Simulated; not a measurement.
ScBi as a honeycomb monolayer, relaxed with r2SCAN. In-plane lattice: a = 4.867 Å, b = 4.867 Å, γ = 120.0°; thickness between the outer nuclei 0.00 Å. Sc has 3 Bi at 2.81 Å; Bi has 3 Sc at 2.81 Å.

The axes x, y and z are those of this cell:
```yaml
crystal:
  lattice:
    - [4.86688, 0.00000, 0.00000]
    - [-2.43344, 4.21485, 0.00000]
    - [0.00000, 0.00000, 24.60000]
  atoms:
    - { symbol: Sc, position: [0.33333, 0.66667, 0.33333] }
    - { symbol: Bi, position: [0.66667, 0.33333, 0.33333] }
```
Periodic in the plane only; c spans the vacuum.

Unstrained: The r2SCAN gap is direct at K: 1.819 eV. With HSE06 the gap is 2.161 eV and direct, at K. Meshes: r2SCAN 6×6×1, HSE06 6×6×1. Strains are changes of length per length. After each strain the atoms were relaxed again with r2SCAN within the symmetry that the strain leaves, so tilts or polar shifts that break it weren't tested; points keep the names that they have in the unstrained zone. No spin polarisation. The prototype was imposed, so other structures may be more stable.

Problem. Apply in-plane biaxial +5.0 %. How far does the gap move, against the unstrained cell?

Solution. r2SCAN: the gap goes from 1.819 to 1.529 eV (-0.290 eV). HSE06: the gap goes from 2.161 to 1.861 eV (-0.300 eV). The r2SCAN energy rises by 83.7 meV an atom.

Problem. Estimate what uniaxial -2.5 % along y, other directions held does to the gap.

Solution. r2SCAN: the gap goes from 1.819 to 1.817 eV (-0.002 eV); it turns from direct (K) to indirect (M → K [(1/3, 1/3, 0)]). HSE06: the gap goes from 2.161 to 2.247 eV (+0.086 eV). The r2SCAN energy rises by 6.3 meV an atom.

Problem. Estimate what in-plane biaxial +2.5 % does to the gap.

Solution. r2SCAN: the gap goes from 1.819 to 1.670 eV (-0.149 eV). HSE06: the gap goes from 2.161 to 2.001 eV (-0.160 eV). The r2SCAN energy rises by 22.5 meV an atom.

Problem. Estimate what in-plane biaxial +1.0 % does to the gap.

Solution. r2SCAN: the gap goes from 1.819 to 1.758 eV (-0.061 eV). HSE06: the gap goes from 2.161 to 2.095 eV (-0.066 eV). The r2SCAN energy rises by 3.8 meV an atom.

Spin-orbit coupling is left out; in compounds of Pb, Bi, Tl or Hg it can lower a gap by up to about 1 eV, split its edges or invert the bands.

Wall-clock times with 2 atoms in the input: r2SCAN single point (5 runs), 6 to 11 s each; HSE06 single point (5 runs), 2.1 to 3.1 min each. They ran on 4 threads of Arm Neoverse V2. Launch command: `dft run input.yaml --threads 4 --pin off --max-ram 5529MiB --backend cpu --events-out ev --progress --plain --runs-dir out`. The times give a sense of scale, and aren't a controlled comparison. The hosts were shared, so the times are rough. The program was a development build.
